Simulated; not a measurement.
# CdO: what the smearing changes

An exercise on one series of results from a longer session: the logs are not shown, and one member is left open.

Program: an electronic-structure code. Level of theory: DFT, PBE, all-electron LAPW, scalar-relativistic. These are calculated values, not measurements.

1 further run of the same task is left out (set aside as unsound or not needed).

### The structure to begin with

It takes space group Pm-3m (No. 221, cubic). The conventional cell has a = 2.933 Å, b = 2.933 Å, c = 2.933 Å, α = 90.00°, β = 90.00°, γ = 90.00°. Cd (site symmetry m-3m) has 8 O at 2.54 Å as nearest neighbours. O (site symmetry m-3m) has 8 Cd at 2.54 Å as nearest neighbours.

Coordinates:

```
Cd O
1.0
     2.93253    0.00000    0.00000
     0.00000    2.93253    0.00000
     0.00000    0.00000    2.93253
Cd O
1 1
Direct
  0.00000 0.00000 0.00000
  0.50000 0.50000 0.50000
```

The structure (CsCl type) was typed from a prototype and relaxed by PAW; whether it is the ground state wasn't tested.

Atoms are numbered in the order of the input: Cd1, O2.

The first run:

File input.yaml:

```yaml
crystal:
  lattice:
    - [2.9325338615, 0.0, 0.0]
    - [0.0, 2.9325338615, 0.0]
    - [0.0, 0.0, 2.9325338615]
  atoms:
    - { symbol: Cd, position: [0.0, 0.0, 0.0] }
    - { symbol: O, position: [0.5, 0.5, 0.5] }
kpoints:
  mp_grid: { grid: [13, 13, 13] }
scf:
  occupations: { method: methfessel_paxton, width: 0.2 }
hamiltonian:
  xc: pbe
  pseudopotentials: { kind: all_electron, lapw: { basis_error: 0.00025 } }
output:
  forces: true
  stress: true
  eigenvalues: true
```

Run with:

```sh
$ dft run input.yaml --threads 1 --pin off --max-ram 2048MiB --backend cpu --events-out ev --progress --plain --runs-dir out
```

Steps of the session up to this table: With Methfessel–Paxton smearing of 0.2 eV; With Fermi–Dirac smearing of 0.15 eV; With Gaussian smearing of 0.2 eV; With Fermi–Dirac smearing of 0.01 eV; With tetrahedron filling.

One table of the session follows, with a row left open; its other results are not shown here.

| smearing | energy from the first row (meV/atom) |
| --- | --- |
| Methfessel–Paxton smearing of 0.2 eV | 0.00 |
| Fermi–Dirac smearing of 0.15 eV | ? |
| Gaussian smearing of 0.2 eV | -0.28 |
| Fermi–Dirac smearing of 0.01 eV | -0.20 |
| tetrahedron filling | -0.13 |

Q: Estimate the row for Fermi–Dirac smearing of 0.15 eV from the others.

As computed: energy from the first row (meV/atom): -0.39. In the column «energy from the first row (meV/atom)» it is the lowest.

Energies are those extrapolated to zero smearing.

To keep in mind: Warnings in the runs' records: band table not solved further, tetrahedron derivatives may miss energy slope.

Run times: 5 timed runs behind this (inputs of 2 atoms) took 16 to 19 s of wall time each (median 18 s), on one thread of Arm Neoverse V1. The hosts were shared, and the program was a development build.
